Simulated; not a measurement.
**MgSe: all-electron results**

```xyz
4
Lattice="5.1879 0.0000 0.0000 0.0000 5.1879 0.0000 0.0000 0.0000 5.0965" Properties=species:S:1:pos:R:3 pbc="T T T"
Mg    0.0000    2.5939   -0.0032
Mg    2.5939    0.0000    5.0996
Se    0.0000    0.0000    0.0000
Se    2.5939    2.5939    0.0000
```

Atom numbers follow the list: Mg1, Mg2, Se3, Se4.

The cell was built from the PbO type and relaxed in the same program, and has space group P4/nmm; it needn't be a known or the stable phase.

All numbers are computed: DFT, r2SCAN, all-electron LAPW, scalar-relativistic; DFT, r2SCAN, PAW with the program's default frozen-core files, scalar-relativistic; DFT, r2SCAN, all-electron PAW with datasets made for the crystal, scalar-relativistic.

For LAPW: a Γ-centred 8×8×6 k mesh, Fermi–Dirac smearing of 0.03 eV, basis error target 1 meV/atom, no spin polarisation. PAW takes a cutoff of 500 eV at this cell (files made with PBE, cores remade for this functional). The crystal-made all-electron datasets (AE datasets) take a cutoff of 200 eV at this cell. The runs share mesh, smearing and spin set-up. Values come from LAPW unless marked.

```
Band gap                                                                                                               : 1.99 eV, direct at Γ
Löwdin charges (with 0.29 e of the cell spilling out of the atomic basis, so their sizes and signs hang on that basis) : Mg1 1.51, Se3 -1.36 e
Bader charges (from the PAW run)                                                                                       : Mg1 +1.68, Se3 -1.68 e
Field gradients Vzz (crystal-made datasets)                                                                            : Mg1 3.86 (η = 0.00), Se3 -6.34 (η = 0.00) in 10²¹ V/m²
Volume per atom                                                                                                        : 34.29 Å³
Pressure at this cell                                                                                                  : -0.01 GPa
```

Time and hardware: 3 timed runs behind this (inputs of 4 atoms) took 63 s to 1.8 min of wall time each, on one thread of Arm Neoverse V1. Launch command: `dft run input.yaml --threads 1 --pin off --max-ram 3072MiB --backend cpu --events-out ev --progress --plain --runs-dir out`. The hosts were shared, so the times are rough. The program was a development build.
